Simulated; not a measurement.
Here is an unrelaxed guess for TaAl2N3.

```
Ta Al N
1.0
     3.35073    0.00000    0.00000
    -1.67536    2.90182    0.00000
     0.00000    0.00000   16.21937
Ta Al N
2 4 6
Direct
  0.00000 0.00000 0.41667
  0.00000 0.00000 0.58333
  0.00000 0.00000 0.75000
  0.00000 0.00000 0.08333
  0.00000 0.00000 0.91667
  0.00000 0.00000 0.25000
  0.33333 0.66667 0.83333
  0.33333 0.66667 0.16667
  0.33333 0.66667 0.50000
  0.66667 0.33333 0.00000
  0.66667 0.33333 0.33333
  0.66667 0.33333 0.66667
```

These are results of DFT PBE, scalar-relativistic, plane waves, PAW, not measurements. Cutoff 420 eV; k points 6×6×1 on the computed 12-atom cell (Γ-centred); Gaussian smearing, width 0.10 eV; no spin polarisation.

The zero of energy is the elements' standard structures at the same level (N₂ as a molecule); no fitted shifts are applied.

Problem. What does a single point on this coarse mesh give?

Solution. The pressure is -36.6 GPa (the mean over three directions, positive in compression), the largest force is 0.97 eV/Å, and the energy is −0.23 eV/atom against the elements. The shortest distance is 2.36 Å.

Problem. How much does it gain on relaxing, and where does it end?

Solution. Relaxing gains about 0.75 eV/atom (the start's value is from the coarse mesh, so the gain is rough) in 14 ionic steps and ends at −0.98 eV/atom on the finer mesh. The symmetry stays P-6m2 (No. 187). The volume per atom shrinks by 28.4 %, from 13.1 to 9.4 Å³. The shortest distance goes from 2.36 Å (Al–N and Ta–N) to 2.04 Å (Al–N). The ratio c/a of the conventional cell changes by a factor of 1.12. Conventional cell: a = 2.886 Å, c = 15.661 Å. Ta has 6 N at 2.23–2.25 Å, 1 Al at 2.69 Å and 7 Ta at 2.89–2.95 Å; Al on its first site has 6 N at 2.04–2.07 Å, 1 Al at 2.44 Å and 1 Ta at 2.69 Å; N on a site of symmetry 3m is surrounded by 6 Al at 2.06–2.07 Å; 4 more sites not described.

The last run used a 12×12×4 mesh (in the run's order of axes) for its 12-atom cell and Gaussian smearing of 0.10 eV. Spin–orbit coupling, which can matter for Ta, is left out. The relaxation can't lower the symmetry of the start. A structure relaxed within its symmetry needn't be a true minimum. Another cell of TaAl2N3 relaxed alike, in P-3m1, lies 77 meV/atom lower, so this cell isn't the stable form at this level.

Wall times, where recorded: PBE single point (3 runs, 12 atoms), 4.3 to 17 s each; PBE cell relaxation (3 runs, 6 to 12 atoms), 37 s to 2.1 min each. They ran on one thread of Arm Neoverse V2. Launch command: `dft run input.yaml --threads 1 --pin off --max-ram 2560MiB --backend cpu --events-out ev --progress --plain --runs-dir out`. Each time covers all that its run computed. The hosts were shared, so the times are rough. The program was a development build.
